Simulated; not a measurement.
Method: DFT PBE, scalar-relativistic, plane waves, PAW. Settings: cutoff 420 eV, Γ-centred meshes spaced at most about 0.3 Å⁻¹ (2π included), Gaussian smearing. No spin polarisation.

These are static total energies at zero pressure.

Two relaxed structures of ZnCdS₂:

A.

```
CELL_PARAMETERS angstrom
3.99257 0.00000 0.00000
0.00000 6.99236 0.00000
0.00000 0.00000 6.57430
ATOMIC_POSITIONS crystal
Zn 0.00000 0.83873 0.49851
Zn 0.00000 0.16127 0.99851
Cd 0.50000 0.32925 0.50188
Cd 0.50000 0.67075 0.00188
S 0.00000 0.14836 0.35789
S 0.50000 0.68097 0.39173
S 0.00000 0.85164 0.85789
S 0.50000 0.31903 0.89173
```

B.

```
CELL_PARAMETERS angstrom
-2.85277 2.85277 5.62261
2.85277 -2.85277 5.62261
2.85277 2.85277 -5.62261
ATOMIC_POSITIONS crystal
Zn 0.00000 0.00000 0.00000
Zn 0.75000 0.25000 0.50000
Cd 0.50000 0.50000 0.00000
Cd 0.25000 0.75000 0.50000
S 0.09562 0.12500 0.47062
S 0.65438 0.62500 0.52938
S 0.87500 0.34562 0.97062
S 0.37500 0.90438 0.02938
```

Question: Which form is favoured at zero pressure, and by what margin per atom?

Answer: B is lower, by 5 meV/atom. A has Zn and Cd ordered on wurtzite sites, space group Pmc2_1 (No. 26), 22.9 Å³/atom and a gap of 1.43 eV on its mesh; B has the chalcopyrite type, space group I-42d (No. 122), 22.9 Å³/atom and a gap of 1.42 eV. In A, Zn is surrounded by 4 S at 2.35–2.39 Å; Cd has 4 S at 2.55–2.56 Å; S on its first site is surrounded by 2 Zn at 2.35–2.36 Å and 2 Cd at 2.55 Å; 1 more site not described. In B, around Zn lie 4 S at 2.37 Å; around Cd lie 4 S at 2.56 Å; S has 2 Zn at 2.37 Å and 2 Cd at 2.56 Å. Both come from invented guesses.

Kohn–Sham gaps at this level usually fall short of measured ones. Cells relaxed within their symmetry can be saddle points.
